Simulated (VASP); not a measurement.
Here is a VASP 6.6.1 calculation.

The input INCAR:

```
PREC = Accurate
ENCUT = 450
EDIFF = 1E-6
ISMEAR = -1
SIGMA = 0.05
LREAL = F
LASPH = T
NELM = 100
ALGO = Normal
ISIF = 2
LWAVE = F
LCHARG = F
```

Contents of KPOINTS:

```
Automatic mesh
0
Gamma
  3 3 1
```

Contents of POSCAR:

```
Al2O3
1.0
    4.7590000000      0.0000000000      0.0000000000
   -2.3795000000      4.1214149000      0.0000000000
    0.0000000000      0.0000000000     23.9910000000
Al O
12 18
Direct
    1.0000000000      0.0000000000      0.3236061000
    1.0000000000      0.0000000000      0.7533102785
    0.6666667000      0.3333333000      0.5108608000
    0.6666667000      0.3333333000      0.4016729000
    0.3333333000      0.6666667000      0.6876656000
    0.3333333000      0.6666667000      0.5797905000
    1.0000000000      0.0000000000      0.4891392000
    1.0000000000      0.0000000000      0.5983271000
    0.6666667000      0.3333333000      0.6763939000
    0.6666667000      0.3333333000      0.2466897215
    0.3333333000      0.6666667000      0.3123344000
    0.3333333000      0.6666667000      0.4202095000
    0.3072129000      0.9844969000      0.2765623000
    0.0155030000      0.3227161000      0.2765623000
    0.6772839000      0.6927871000      0.2765623000
    0.9730490000      0.3348365000      0.4553409000
    0.6651635000      0.6382126000      0.4553409000
    0.3617875000      0.0269509000      0.4553409000
    0.6444201000      0.6674320000      0.6347740000
    0.3325681000      0.9769883000      0.6347740000
    0.0230118000      0.3555798000      0.6347740000
    0.6936174000      0.9984969000      0.5446591000
    0.0015032000      0.6951207000      0.5446591000
    0.3048792000      0.3063824000      0.5446591000
    0.3594538000      0.3488365000      0.7234377000
    0.6511636000      0.0106172000      0.7234377000
    0.9893828000      0.6405463000      0.7234377000
    0.0222466000      0.6659014000      0.3652260000
    0.3340986000      0.3563451000      0.3652260000
    0.6436549000      0.9777535000      0.3652260000
```

Potentials or basis: VASP PAW LDA potentials, release 64 (Al, O).

Launch:

```console
$ cat potpaw_LDA.64/Al/POTCAR potpaw_LDA.64/O/POTCAR > POTCAR
$ mpirun -np 1 vasp_std > vasp.out
```

Question: Predict the largest force.

Answer: 5.688 eV/Å.

Question: Predict the band gap on the k mesh.

Answer: 0.94 eV, direct.

Forces on the atoms (eV/Å):
```
Al   0.000  0.000  0.778
Al   0.000  0.000 -5.688
Al   0.000  0.000  0.017
Al   0.000  0.000 -0.661
Al   0.000  0.000 -0.824
Al   0.000  0.000  0.114
Al   0.000  0.000 -0.017
Al   0.000  0.000  0.661
Al   0.000  0.000 -0.778
Al   0.000  0.000  5.688
Al   0.000  0.000  0.824
Al   0.000  0.000 -0.114
O    1.087  1.671 -1.978
O   -1.990  0.106 -1.978
O    0.903 -1.776 -1.978
O   -0.012  0.000  0.026
O    0.006 -0.010  0.026
O    0.006  0.011  0.026
O   -0.197 -0.328  0.206
O    0.383 -0.007  0.206
O   -0.185  0.335  0.206
O    0.012  0.000 -0.026
O   -0.006  0.010 -0.026
O   -0.006 -0.011 -0.026
O   -1.087 -1.671  1.978
O    1.990 -0.106  1.978
O   -0.903  1.776  1.978
O    0.197  0.328 -0.206
O   -0.383  0.007 -0.206
O    0.185 -0.335 -0.206
```

Caveat: the k mesh is coarse (spacing up to 0.51 Å⁻¹), so the values aren't converged. As with any semilocal functional, this LDA gap is likely too small.

Run time: the LDA single point behind this (30 atoms in its input) needed 3.5 min (wall time) on one MPI rank of Intel Xeon Platinum 8559C (Emerald Rapids). The host was shared with other jobs.
